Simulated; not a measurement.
# AgRhO2: a single-point run

The task is a single-point run on AgRhO2. The structure is shown as the input types it. The cell is built on a prototype (3R delafossite) and needn't be the phase found in nature.

Program: an electronic-structure code. Level of theory: density functional or hybrid calculation with the settings of its input, plane waves (as first typed). These are calculated values, not measurements.

1 further run of the same task is left out (it didn't finish).

## (1) The system as given

The structure is trigonal, space group R-3m (No. 166). The conventional cell has a = 3.074 Å, b = 3.074 Å, c = 18.686 Å, α = 90.00°, β = 90.00°, γ = 120.00°. Ag (site symmetry -3m) has 2 O at 2.10 Å as nearest neighbours. Around Rh (site symmetry -3m) lie 6 O at 2.04 Å. Around O (site symmetry 3m) lie 3 Rh at 2.04 Å and 1 Ag at 2.10 Å.

Coordinates:

```
CELL_PARAMETERS angstrom
1.53724 0.88752 6.22874
-1.53724 0.88752 6.22874
0.00000 -1.77505 6.22874
ATOMIC_POSITIONS crystal
Ag 0.00000 0.00000 0.00000
Rh 0.50000 0.50000 0.50000
O 0.11258 0.11258 0.11258
O 0.88742 0.88742 0.88742
```

## (2) The run

Contents of input.yaml:

```yaml
crystal:
  lattice:
    - [1.5372360622, 0.8875236543, 6.2287421521]
    - [-1.5372360622, 0.8875236543, 6.2287421521]
    - [0.0, -1.7750473086, 6.2287421521]
  atoms:
    - { symbol: Ag, position: [0.0, 0.0, 0.0] }
    - { symbol: Rh, position: [0.5, 0.5, 0.5] }
    - { symbol: O, position: [0.1125794094, 0.1125794094, 0.1125794094] }
    - { symbol: O, position: [0.8874205906, 0.8874205906, 0.8874205906] }
kpoints:
  mp_grid: { grid: [6, 6, 6] }
hamiltonian:
  xc: r2scan
scf:
  occupations: { method: fixed }
  n_extra_bands: 5
  max_iter: 77
output:
  forces: true
  stress: true
  eigenvalues: true
basis:
  ecutrho_ratio: 1
```

On the command line:

```bash
dft run input.yaml --threads 4 --pin off --max-ram 3686MiB --backend cpu --events-out ev --progress --plain --runs-dir out
```

Q: Will this input give a usable result? If not, why, and what should change?

The program finished normally, with warnings (cutoff below recommended). Its log warns: «basis.ecutrho_ratio = 1 (ecutrho = 500 eV) is below the records' recommended 2000 eV»

The suspect setting: basis.ecutrho_ratio is 1. The density cutoff must be at least four times the energy cutoff of the waves.

To check: delete basis.ecutrho_ratio (the default then holds).

Of two timed runs behind this (inputs of 4 atoms), the shorter took 2 s of wall time and the longer 2.2 s, on 4 threads (processor not recorded). Among them: r2SCAN single point, 2 s. The program was a development build.
